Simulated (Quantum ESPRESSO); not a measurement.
**KF (Carobbiite): modes at Γ and the response to a field**

Aim: the zone-centre modes of KF (Carobbiite).

Calculated with Quantum ESPRESSO 7.5; DFT LDA, scalar-relativistic, plane waves, GBRV ultrasoft pseudopotentials.

### Step 1. The structure

Symmetry: Fm-3m, No. 225, cubic system. The conventional cell has a = 5.344 Å, b = 5.344 Å, c = 5.344 Å, α = 90.00°, β = 90.00°, γ = 90.00°. Nearest to K lie 6 F at 2.67 Å. Nearest to F lie 6 K at 2.67 Å. Farther neighbours and most contacts between anions are not listed.

Coordinates:

```cif
data_structure
_symmetry_space_group_name_H-M 'P 1'
_symmetry_Int_Tables_number 1
_cell_length_a 3.7786
_cell_length_b 3.7786
_cell_length_c 3.7786
_cell_angle_alpha 60.000
_cell_angle_beta 60.000
_cell_angle_gamma 60.000
_cell_volume 38.15
loop_
_atom_site_label
_atom_site_type_symbol
_atom_site_fract_x
_atom_site_fract_y
_atom_site_fract_z
_atom_site_occupancy
K1 K 0.00000 0.00000 0.00000 1
F2 F 0.50000 0.50000 0.50000 1
```

### Step 2. A probe with smearing

Before anything dear is run, a loose run with smearing shows whether this is a metal and how far the cell is from rest.

File probe.in:

```
&CONTROL
  calculation = 'scf'
  prefix      = 'x'
  outdir      = './tmp'
  pseudo_dir  = './pseudo'
  tprnfor     = .true.
  tstress     = .true.
  verbosity   = 'high'
/
&SYSTEM
  ibrav       = 2
  celldm(1)   = 10.09812949
  nat         = 2
  ntyp        = 2
  ecutwfc     = 55.0
  ecutrho     = 440.0
  occupations = 'smearing'
  smearing    = 'gaussian'
  degauss     = 0.01
/
&ELECTRONS
  conv_thr         = 1.0d-07
  mixing_beta      = 0.7
  electron_maxstep = 100
/
ATOMIC_SPECIES
 K      39.0983  K.upf
 F      18.9984  F.upf
ATOMIC_POSITIONS crystal
 K      0.000000000   0.000000000   0.000000000
 F      0.500000000   0.500000000   0.500000000
K_POINTS automatic
 6 6 6 0 0 0
```

Run with:

```
OMP_NUM_THREADS=1 mpirun -n 4 pw.x -nk 4 -in probe.in > probe.out
```

Output:

```text
[banners, grids, parts of the stress and lines that vanish by symmetry left out]
Program PWSCF v.7.5
     bravais-lattice index     =            2
     lattice parameter (alat)  =      10.0981  a.u.
[...]
kinetic-energy cutoff     =      55.0000  Ry
     charge density cutoff     =     440.0000  Ry
     scf convergence threshold =      1.0E-07
[...]
Exchange-correlation=  SLA  PZ   NOGX NOGC
                           (   1   1   0   0   0   0   0)
[...]
48 Sym. Ops., with inversion, found
[...]
(     0          1          0      )
                  (     0          0          1      )
[...]
(  0.0000000  1.0000000  0.0000000 )
                  (  0.0000000  0.0000000  1.0000000 )
[...]
(     1          0         -1      )
                  (     0          0         -1      )
[...]
(  0.0000000 -1.0000000  0.0000000 )
[...]
(     0          1         -1      )
                  (     0          1          0      )
[...]
( -1.0000000  0.0000000  0.0000000 )
                  (  0.0000000  1.0000000  0.0000000 )
[...]
number of k points=    16  Gaussian smearing, width (Ry)=  0.0100
[...]
End of self-consistent calculation
[...]
the Fermi energy is     5.4545 ev
!    total energy              =    -105.76735375 Ry
[...]
convergence has been achieved in   7 iterations
[...]
atom    1 type  1   force =     0.00000000    0.00000000    0.00000000
     atom    2 type  2   force =     0.00000000    0.00000000    0.00000000
[...]
Total force =     0.000000     Total SCF correction =     0.000000
[...]
total   stress  (Ry/bohr**3)                   (kbar)     P=      -34.64
[...]
XML data file, charge density, pseudopotentials, collected wavefunctions

   JOB DONE.
```

The job ended after 3 s (4 MPI ranks of Intel Xeon 6975P-C (Granite Rapids), shared host).

Numbers from this step:

| Item | Value |
| --- | --- |
| volume per atom | 19.07 Å³ |
| pressure | -3.464 GPa |
| gap on the k-mesh | 5.793 eV |

A gap of 5.8 eV opens on this mesh, so the crystal is taken as an insulator; the start stands at -3.5 GPa.

### Step 3. Relaxation

The relaxation runs at a cutoff a fifth above that of the response, since stress converges more slowly with the basis than frequencies do. Forces and stress are brought to rest with tight thresholds.

File relax.in:

```
&CONTROL
  calculation   = 'vc-relax'
  prefix        = 'x'
  outdir        = './tmp'
  pseudo_dir    = './pseudo'
  tprnfor       = .true.
  tstress       = .true.
  forc_conv_thr = 2.0d-05
  etot_conv_thr = 1.0d-07
  nstep         = 40
/
&SYSTEM
  ibrav       = 2
  celldm(1)   = 10.09812949
  nat         = 2
  ntyp        = 2
  ecutwfc     = 66
  ecutrho     = 528.0
  occupations = 'fixed'
  nbnd        = 10
/
&ELECTRONS
  conv_thr         = 1.0d-11
  mixing_beta      = 0.7
  electron_maxstep = 100
/
&IONS
/
&CELL
  press_conv_thr = 0.2
/
ATOMIC_SPECIES
 K      39.0983  K.upf
 F      18.9984  F.upf
ATOMIC_POSITIONS crystal
 K      0.000000000   0.000000000   0.000000000
 F      0.500000000   0.500000000   0.500000000
K_POINTS automatic
 8 8 8 0 0 0
```

Run with:

```
OMP_NUM_THREADS=1 mpirun -n 4 pw.x -nk 4 -in relax.in > relax.out
```

Output:

```text
[banners, grids, parts of the stress and lines that vanish by symmetry left out]
[banner, memory and clock lines left out]
Program PWSCF v.7.5

[...]
kinetic-energy cutoff     =      66.0000  Ry
     charge density cutoff     =     528.0000  Ry
     scf convergence threshold =      1.0E-11
[...]
energy convergence thresh.=      1.0E-07
     force convergence thresh. =      2.0E-05
     press convergence thresh. =      2.0E-01
     Exchange-correlation=  SLA  PZ   NOGX NOGC
                           (   1   1   0   0   0   0   0)
[...]
48 Sym. Ops., with inversion, found
[...]
number of k points=    29
[...]
End of self-consistent calculation
[...]
highest occupied, lowest unoccupied level (ev):     1.0561    6.8496
!    total energy              =    -105.76784470 Ry
[...]
convergence has been achieved in  15 iterations
[...]
atom    1 type  1   force =    -0.00000000   -0.00000000   -0.00000000
     atom    2 type  2   force =     0.00000000    0.00000000    0.00000000
     Total force =     0.000000     Total SCF correction =     0.000000
[...]
total   stress  (Ry/bohr**3)                   (kbar)     P=      -36.41
[...]
number of bfgs steps    =   0
[...]
CELL_PARAMETERS (alat= 10.09812949)
[...]
ATOMIC_POSITIONS (crystal)
K                0.0000000000       -0.0000000000        0.0000000000
F                0.5000000000        0.5000000000        0.5000000000
[...]
New effective cutoffs (rho, wfc):  534.27   66.80
[...]
End of self-consistent calculation
[...]
highest occupied, lowest unoccupied level (ev):     1.1873    7.0755
!    total energy              =    -105.76893528 Ry
[...]
convergence has been achieved in   8 iterations
[...]
atom    1 type  1   force =     0.00000000    0.00000000    0.00000000
     atom    2 type  2   force =    -0.00000000   -0.00000000   -0.00000000
     Total force =     0.000000     Total SCF correction =     0.000000
[...]
total   stress  (Ry/bohr**3)                   (kbar)     P=      -31.47
[...]
number of bfgs steps    =   1
[...]
WARNING: bfgs curvature condition failed, Theta= 0.937
[...]
CELL_PARAMETERS (alat= 10.09812949)
[...]
ATOMIC_POSITIONS (crystal)
K                0.0000000000        0.0000000000       -0.0000000000
F                0.5000000000        0.5000000000        0.5000000000
[...]
New effective cutoffs (rho, wfc):  544.40   68.07
[...]
End of self-consistent calculation
[...]
highest occupied, lowest unoccupied level (ev):     1.3921    7.4281
!    total energy              =    -105.77023034 Ry
[...]
convergence has been achieved in  13 iterations
[...]
atom    1 type  1   force =    -0.00000000   -0.00000000    0.00000000
     atom    2 type  2   force =     0.00000000   -0.00000000    0.00000000
     Total force =     0.000000     Total SCF correction =     0.000000
[...]
total   stress  (Ry/bohr**3)                   (kbar)     P=      -22.94
[...]
number of bfgs steps    =   2
[...]
CELL_PARAMETERS (alat= 10.09812949)
[...]
ATOMIC_POSITIONS (crystal)
[...]
New effective cutoffs (rho, wfc):  560.12   70.03
[...]
End of self-consistent calculation
[...]
CELL_PARAMETERS (alat= 10.09812949)
[...]
ATOMIC_POSITIONS (crystal)
[...]
New effective cutoffs (rho, wfc):  567.26   70.93
[...]
End of self-consistent calculation
[...]
highest occupied, lowest unoccupied level (ev):     1.8702    8.2496
!    total energy              =    -105.77138329 Ry
[...]
convergence has been achieved in  10 iterations
[...]
atom    1 type  1   force =     0.00000000    0.00000000    0.00000000
     atom    2 type  2   force =     0.00000000    0.00000000    0.00000000
     Total force =     0.000000     Total SCF correction =     0.000000
[...]
total   stress  (Ry/bohr**3)                   (kbar)     P=        0.98
[...]
number of bfgs steps    =   4
[...]
CELL_PARAMETERS (alat= 10.09812949)
[...]
ATOMIC_POSITIONS (crystal)
[...]
New effective cutoffs (rho, wfc):  566.41   70.82
[...]
End of self-consistent calculation
[...]
highest occupied, lowest unoccupied level (ev):     1.8520    8.2183
!    total energy              =    -105.77138496 Ry
[...]
convergence has been achieved in   8 iterations
[...]
atom    1 type  1   force =    -0.00000000    0.00000000    0.00000000
     atom    2 type  2   force =     0.00000000    0.00000000    0.00000000
     Total force =     0.000000     Total SCF correction =     0.000000
[...]
total   stress  (Ry/bohr**3)                   (kbar)     P=       -0.03
[...]
number of bfgs steps    =   5
[...]
small trust_radius: resetting bfgs history
[...]
CELL_PARAMETERS (alat= 10.09812949)
[...]
ATOMIC_POSITIONS (crystal)
[...]
New effective cutoffs (rho, wfc):  566.41   70.82
[...]
End of self-consistent calculation
[...]
highest occupied, lowest unoccupied level (ev):     1.8522    8.2186
!    total energy              =    -105.77138497 Ry
[...]
convergence has been achieved in   4 iterations
[...]
atom    1 type  1   force =     0.00000000   -0.00000000    0.00000000
     atom    2 type  2   force =     0.00000000   -0.00000000   -0.00000000
     Total force =     0.000000     Total SCF correction =     0.000000
[...]
total   stress  (Ry/bohr**3)                   (kbar)     P=       -0.03
[...]
bfgs converged in   7 scf cycles and   6 bfgs steps
[...]
End of BFGS Geometry Optimization
     Final enthalpy           =    -105.7713849657 Ry
     File ./tmp/x.bfgs deleted, as requested
[...]
CELL_PARAMETERS (alat= 10.09812949)
[...]
ATOMIC_POSITIONS (crystal)
K                0.0000000000        0.0000000000       -0.0000000000
F                0.5000000000        0.5000000000        0.5000000000
[...]
Final scf calculation at the relaxed structure.
[...]
kinetic-energy cutoff     =      66.0000  Ry
     charge density cutoff     =     528.0000  Ry
     scf convergence threshold =      1.0E-13
[...]
press convergence thresh. =      2.0E-01
     Exchange-correlation=  SLA  PZ   NOGX NOGC
                           (   1   1   0   0   0   0   0)
[...]
48 Sym. Ops., with inversion, found
[...]
number of k points=    29
[...]
c_bands:  1 eigenvalues not converged
     c_bands:  1 eigenvalues not converged
     c_bands:  1 eigenvalues not converged
     c_bands:  1 eigenvalues not converged
     c_bands:  1 eigenvalues not converged
     c_bands:  1 eigenvalues not converged
[...]
End of self-consistent calculation
[...]
highest occupied, lowest unoccupied level (ev):     1.8523    8.2185
!    total energy              =    -105.77117025 Ry
[...]
convergence has been achieved in  30 iterations
[...]
atom    1 type  1   force =    -0.00000000    0.00000000   -0.00000000
     atom    2 type  2   force =     0.00000000   -0.00000000    0.00000000
     Total force =     0.000000     Total SCF correction =     0.000000
[...]
total   stress  (Ry/bohr**3)                   (kbar)     P=       -0.35
[...]
XML data file, charge density, pseudopotentials, collected wavefunctions
```

It took 32 s on 4 MPI ranks; 2.1 min of CPU time.

Relaxation path:

```
step  energy less that of the first step (eV)  largest force (eV/Å)  pressure (GPa)  volume (Å³)
   1                                   0.0000                0.0000           -3.64        38.15
   2                                  -0.0148                0.0000           -3.15        37.44
   3                                  -0.0325                0.0000           -2.29        36.40
   4                                  -0.0470                0.0000           -0.72        34.88
   5                                  -0.0481                0.0000            0.10        34.23
   6                                  -0.0482                0.0000            0.00        34.30
   7                                  -0.0482                0.0000            0.00        34.30
   8                                  -0.0452                0.0000           -0.03        34.30
```

```
conventional cell, symmetrised  before  after   change
                         a (Å)   5.344  5.158   -3.5 %
                         b (Å)   5.344  5.158   -3.5 %
                         c (Å)   5.344  5.158   -3.5 %
              volume (Å³/atom)   19.07  17.15  -10.1 %
```

The relaxed structure:

```cif
data_structure
_symmetry_space_group_name_H-M 'P 1'
_symmetry_Int_Tables_number 1
_cell_length_a 3.6471
_cell_length_b 3.6471
_cell_length_c 3.6471
_cell_angle_alpha 60.000
_cell_angle_beta 60.000
_cell_angle_gamma 60.000
_cell_volume 34.30
loop_
_atom_site_label
_atom_site_type_symbol
_atom_site_fract_x
_atom_site_fract_y
_atom_site_fract_z
_atom_site_occupancy
K1 K 0.00000 0.00000 0.00000 1
F2 F 0.50000 0.50000 0.50000 1
```

The last row of the table of steps is pw.x's closing run on a basis chosen anew for the final cell, so its energy can jump.

Numbers from this step:

| Quantity | Value |
| --- | --- |
| volume per atom | 17.15 Å³ |
| pressure | -0.03500 GPa |
| gap on the k-mesh | 6.366 eV |

The volume changes by -10.1 % from the cell with which this run began.

### Step 4. Ground state

Perturbation theory inherits every error of the wavefunctions, so the threshold is set near the limit of the arithmetic. With a gap, occupations are fixed, which also allows the response to an electric field.

File scf.in:

```
&CONTROL
  calculation = 'scf'
  prefix      = 'x'
  outdir      = './tmp'
  pseudo_dir  = './pseudo'
  tprnfor     = .true.
  tstress     = .true.
/
&SYSTEM
  ibrav       = 2
  celldm(1)   = 9.74679214
  nat         = 2
  ntyp        = 2
  ecutwfc     = 55.0
  ecutrho     = 440.0
  occupations = 'fixed'
  nbnd        = 10
/
&ELECTRONS
  conv_thr         = 1.0d-12
  mixing_beta      = 0.7
  electron_maxstep = 100
/
ATOMIC_SPECIES
 K      39.0983  K.upf
 F      18.9984  F.upf
ATOMIC_POSITIONS crystal
 K      0.000000000   0.000000000   0.000000000
 F      0.500000000   0.500000000   0.500000000
K_POINTS automatic
 8 8 8 0 0 0
```

Run with:

```
OMP_NUM_THREADS=1 mpirun -n 4 pw.x -nk 4 -in scf.in > scf.out
```

Output:

```text
[banners, grids, parts of the stress and lines that vanish by symmetry left out]
[banner, memory and clock lines left out]
Program PWSCF v.7.5

[...]
kinetic-energy cutoff     =      55.0000  Ry
     charge density cutoff     =     440.0000  Ry
     scf convergence threshold =      1.0E-12
[...]
Exchange-correlation=  SLA  PZ   NOGX NOGC
                           (   1   1   0   0   0   0   0)
[...]
48 Sym. Ops., with inversion, found
[...]
number of k points=    29
[...]
End of self-consistent calculation
[...]
highest occupied, lowest unoccupied level (ev):     1.8524    8.2185
!    total energy              =    -105.77067826 Ry
[...]
convergence has been achieved in  12 iterations
[...]
atom    1 type  1   force =     0.00000000    0.00000000   -0.00000000
     atom    2 type  2   force =     0.00000000    0.00000000   -0.00000000
     Total force =     0.000000     Total SCF correction =     0.000000
[...]
total   stress  (Ry/bohr**3)                   (kbar)     P=        0.60
[...]
XML data file, charge density, pseudopotentials, collected wavefunctions
```

It took 3.8 s on 4 MPI ranks; 15 s of CPU time.

Numbers from this step:

- pressure: 0.06 GPa

The cell stands at 0.06 GPa, close enough for phonons.

(Part 1 of 4 ends here.)

[Host names and launcher messages were left out of these logs when they were recorded.]

[Logs are printed without paths, hosts, clocks, repeated set-up lines and the standing remarks that a program may print on its own settings, such as how far it seeks lower states.]

[Hosts, paths, dates, database ids (printed as entryN), source tags and the programs' standing remarks are cut or masked in the printed files.]
